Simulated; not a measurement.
Bi: the change of energy above lowest point and pressure with volume per atom

All results are calculated (development build). Equation of state of a cubic crystal from periodic Kohn-Sham density functional theory without spin; pressure corrected for the finite basis.

Cell of the first row (space group Pm-3m, No. 221):
```
Bi
1.0
      3.2099     0.0000     0.0000
      0.0000     3.2099     0.0000
      0.0000     0.0000     3.2099
Bi
1
Direct
  0.00000 0.00000 0.00000
```

Settings of every row: formula Bi; structure type simple cubic; functional PBE; spin treatment none; k mesh 11x11x11; occupation method fermi-dirac; occupation width 0.061225619 eV; wave cutoff 420 eV; datasets soft-1 PAW; density cutoff ratio 4.

Limits: a cubic model structure, not a phase known at ambient conditions; modest k-mesh, values are not fully converged in k; no spin-orbit coupling with 6p elements.

```
row  volume per atom (Å³)  energy above lowest point (meV/atom)  pressure (GPa)
  1                33.072                                 21.77           3.414
  2                33.776                                  9.55           2.173
  3                 34.48                                  2.48           1.067
  4                35.183                                     0           0.081
  5                35.887                                  1.61          -0.798
  6                36.591                                     ?               ?
  7                37.294                                 15.38          -2.281
```

Question: what energy above lowest point and pressure should row 6 give?

Worked fit of energy above lowest point. Take u = (V_r/V)^(2/3) − 1 with V_r = 34.831 Å³ an atom, which is twice the finite (Eulerian) strain; such expansions in the strain, on which the Birch-Murnaghan equation of state is built, carry the rest volume and the bulk modulus. The shown rows have u = 0.03515, 0.02072, 0.00678, -0.00668, -0.01971, -0.04453. Least squares give energy above lowest point = 0.701 + 182.82 × u + 11700.2 × u² + 4310 × u³ meV/atom; a parabola predicts inner rows, each left out in turn, worse (root mean square 0.085 against 0.00067 meV/atom). All shown rows lie on it to the printed digit. Its lowest point lies at u = -0.0078, or V = 35.25 Å³ an atom, and the curvature there gives the bulk modulus at fixed shape and fractions, B = (4/9)(1 + u)² E″(u)/V = 46.1 GPa. The withheld row has u = -0.03233, so the fit gives 0.701 + 182.82 × (-0.03233) + 11700.2 × (-0.03233)² + 4310 × (-0.03233)³ = 6.87 meV/atom.

The calculation gave 6.87 meV/atom. The fit meets it to the printed digit.

Worked fit of pressure. Take u = (V_r/V)^(2/3) − 1 with V_r = 34.831 Å³ an atom, which is twice the finite (Eulerian) strain; such expansions in the strain, on which the Birch-Murnaghan equation of state is built, carry the rest volume and the bulk modulus. The shown rows have u = 0.03515, 0.02072, 0.00678, -0.00668, -0.01971, -0.04453. Least squares give pressure = 0.5604 + 73.18 × u + 220.09 × u² + 216 × u³ GPa; a parabola predicts inner rows, each left out in turn, worse (root mean square 0.0043 against 0.00043 GPa). All shown rows lie on it to the printed digit. The pressure vanishes at u = -0.0078, or V = 35.24 Å³ an atom, and there the bulk modulus at fixed shape and fractions is B = −V dP/dV = (2/3)(1 + u) dP/du = 46.1 GPa. The withheld row has u = -0.03233, so the fit gives 0.5604 + 73.18 × (-0.03233) + 220.09 × (-0.03233)² + 216 × (-0.03233)³ = -1.583 GPa.

The calculation gave -1.582 GPa. The fit lies 0.001 GPa (0.018 % of the column's range) below it, one unit of the last digit.
